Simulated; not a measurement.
Method: DFT PBE, scalar-relativistic, plane waves, PAW. All cells share a 420 eV cutoff and Γ-centred k meshes spaced at most about 0.3 Å⁻¹ (about 0.25 or finer for metals, 2π included). No spin polarisation.

These are static total energies at zero pressure.

Two forms of NaTe₆ were relaxed alike.

A.

```yaml
crystal:
  lattice:
    - [7.55916, 0.00000, 0.00000]
    - [0.00000, 7.55916, 0.00000]
    - [0.00000, 0.00000, 7.55916]
  atoms:
    - { symbol: Na, position: [0.00000, 0.00000, 0.00000] }
    - { symbol: Te, position: [0.18116, 0.50000, 0.50000] }
    - { symbol: Te, position: [0.50000, 0.50000, 0.81884] }
    - { symbol: Te, position: [0.50000, 0.50000, 0.18116] }
    - { symbol: Te, position: [0.50000, 0.18116, 0.50000] }
    - { symbol: Te, position: [0.50000, 0.81884, 0.50000] }
    - { symbol: Te, position: [0.81884, 0.50000, 0.50000] }
```

B.

```yaml
crystal:
  lattice:
    - [6.52592, 0.00000, 0.00000]
    - [-3.26296, 5.65161, 0.00000]
    - [0.00000, 0.00000, 6.38999]
  atoms:
    - { symbol: Na, position: [0.00000, 0.00000, 0.50000] }
    - { symbol: Te, position: [0.50000, 0.50000, 0.24848] }
    - { symbol: Te, position: [0.00000, 0.50000, 0.24848] }
    - { symbol: Te, position: [0.50000, 0.00000, 0.24848] }
    - { symbol: Te, position: [0.00000, 0.50000, 0.75152] }
    - { symbol: Te, position: [0.50000, 0.00000, 0.75152] }
    - { symbol: Te, position: [0.50000, 0.50000, 0.75152] }
```

Question: Which would you expect to be lower, and how large is the difference?

Answer: B is lower, by 0.38 eV/atom. A has space group Pm-3m (No. 221), 61.7 Å³/atom and no gap on its mesh; B has space group P6/mmm (No. 191), 33.7 Å³/atom and no gap. Counting Te atoms around Na (those within 1.25 times the shortest such distance or 1.15 times the sum of covalent radii, 1.27 where that leaves under three; the shortest distance is added where it exceeds 1.18 times the sum of covalent radii), A has Na 24 from 5.5 Å and B has Na 12 from 3.6 Å. A holds Te–Te pairs (shortest 2.74 Å); in B the shortest Te–Te distance is 3.18 Å, near bonding range too. The denser one is the lower, and pressure would at first widen the difference. Both come from invented guesses.

These runs have no spin–orbit coupling, which can matter for Te. In Pm-3m, P6/mmm an odd number of electrons in the primitive cell allows no gap without spin; a larger cell or a magnetic state could open one. Na stands nearly free of neighbours here, and without spin polarisation the energy of such atoms comes out too high. Cells relaxed within their symmetry can be saddle points.
